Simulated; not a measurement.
Polymorphs of Sn3GeO4

Theory: DFT PBE, scalar-relativistic, plane waves, PAW. Settings: cutoff 420 eV, Γ-centred meshes spaced at most about 0.3 Å⁻¹ (2π included), Gaussian smearing. No spin polarisation.

Energies over the elements count from the elements' standard structures at the same level (O₂ as a molecule), with no fitted energy shifts. The references include grey tin.

All energies are static (0 K, no zero-point motion). The comparison covers the computed candidates alone. No dispersion correction is applied, so the spacing and binding between layers, chains or molecules are poorly described (P1, Cm at 18.8 Å³/atom, P4mm at 18.0 Å³/atom, I4mm, Cm at 18.2 Å³/atom), and this can change margins and order among such cells. Kohn–Sham gaps at this level usually fall short of measured ones.

Invented guesses were relaxed alike, and ends that match in structure were merged. ΔE counts from the first row. Coordination counts O atoms around Ge and Sn (those within 1.25 times the shortest such distance or 1.15 times the sum of covalent radii, 1.27 where that leaves under three; a plus sign parts nearer from farther groups; a slash parts the counts of unlike sites). The ends were matched against large subsets of the Crystallography Open Database and the Materials Project, so a missing match doesn't prove that a structure is unreported.

```tsv
#	reached from	type and space group	atoms	Å³/atom	coordination	ΔE (meV/atom)	gap on mesh (eV)	in databases	checks
1	a relaxed cell, shaken at random and relaxed again	P1 (No. 1)	8	20.7	Sn 3, Ge 3	0	1.65	no match	no imaginary mode at Γ (other wave vectors untested)
2	a relaxed cell, shaken at random and relaxed again	Cm (No. 8)	8	18.8	Sn 2+2/4, Ge 3	26	0.52	no match	-
3	Ge/Sn ordered on a cell of SnO, changed on relaxing	Cm (No. 8)	8	18.8	Sn 2+2/4, Ge 3	26	0.56	no match	-
4	Ge/Sn ordered on a cell of SnO	P4mm (No. 99)	8	18.0	Sn 4, Ge 4	35	0.72	no match	-
5	Ge/Sn ordered on a cell of SnO	I4mm (No. 107)	8	18.0	Sn 4, Ge 4	35	0.74	no match	-
6	Ge/Sn ordered on a cell of SnO	Cm (No. 8)	8	18.2	Sn 4, Ge 2+2	39	0.88	no match	imaginary modes on a 2×2×1 q mesh (to 150i cm⁻¹)
7	Ge/Sn ordered on a cell of SnO	P4mm (No. 99)	8	18.0	Sn 4, Ge 4	41	0.80	no match	imaginary modes on a 2×2×1 q mesh (to 145i cm⁻¹)
```

The lowest: Space group P1 (No. 1), triclinic, a = 5.177 Å, b = 5.549 Å, c = 5.768 Å, α = 92.2°, β = 90.2°, γ = 90.8°. Sn on its first site has 3 O at 2.13–2.17 Å; Sn on its second site has 3 O at 2.14–2.16 Å; Sn on its third site is surrounded by 3 O at 2.15–2.17 Å; around Ge lie 3 O at 1.93–1.95 Å; around O on its first site lie 1 Ge at 1.95 Å and 2 Sn at 2.15–2.17 Å; 3 more sites not described. Its energy over the elements is −1.238 eV/atom. A negative formation energy is needed for stability but isn't enough: competing phases decide. An observed structure of this formula, if there is one, may be missing.

```cif
data_structure
_symmetry_space_group_name_H-M 'P 1'
_symmetry_Int_Tables_number 1
_cell_length_a 5.1774
_cell_length_b 5.5491
_cell_length_c 5.7678
_cell_angle_alpha 92.170
_cell_angle_beta 90.229
_cell_angle_gamma 90.810
_cell_volume 165.57
loop_
_atom_site_label
_atom_site_type_symbol
_atom_site_fract_x
_atom_site_fract_y
_atom_site_fract_z
_atom_site_occupancy
Sn1 Sn 0.94329 0.54517 0.22117 1
Sn2 Sn 0.44832 0.97808 0.21661 1
Sn3 Sn 0.43961 0.45504 0.77300 1
Ge1 Ge 0.94032 0.04088 0.80090 1
O1 O 0.80616 0.35111 0.91095 1
O2 O 0.31949 0.62636 0.09517 1
O3 O 0.81790 0.87946 0.07433 1
O4 O 0.28490 0.12390 0.90788 1
```

The second: Space group Cm (No. 8), monoclinic, a = 7.933 Å, b = 7.426 Å, c = 6.436 Å, β = 127.4°. Around Sn on a site of symmetry m lie 2 O at 2.10–2.18 Å and 2 O at 2.46 Å; around Sn on a site of symmetry 1 lie 1 O at 2.13 Å and 3 O at 2.28–2.35 Å; around Ge lie 3 O at 1.94–2.01 Å; O on a site of symmetry 1 is surrounded by 1 Ge at 1.94 Å and 3 Sn at 2.28–2.46 Å; 2 more sites not described. Counting O atoms around Ge and Sn, the first has Sn 3, Ge 3 and the second has Sn 2+2/4, Ge 3. Shaken at random and relaxed again, row 4 falls into row 1, 35 meV/atom lower, so it is a saddle point or a shallow minimum. Shaken at random and relaxed again, row 5 falls into row 2, 9 meV/atom lower, so it is a saddle point or a shallow minimum. Shaken at random and relaxed again, row 6 came back. Cells without such a test can be saddle points. Some candidate types were left out of the draw beforehand, so a known form may be missing.
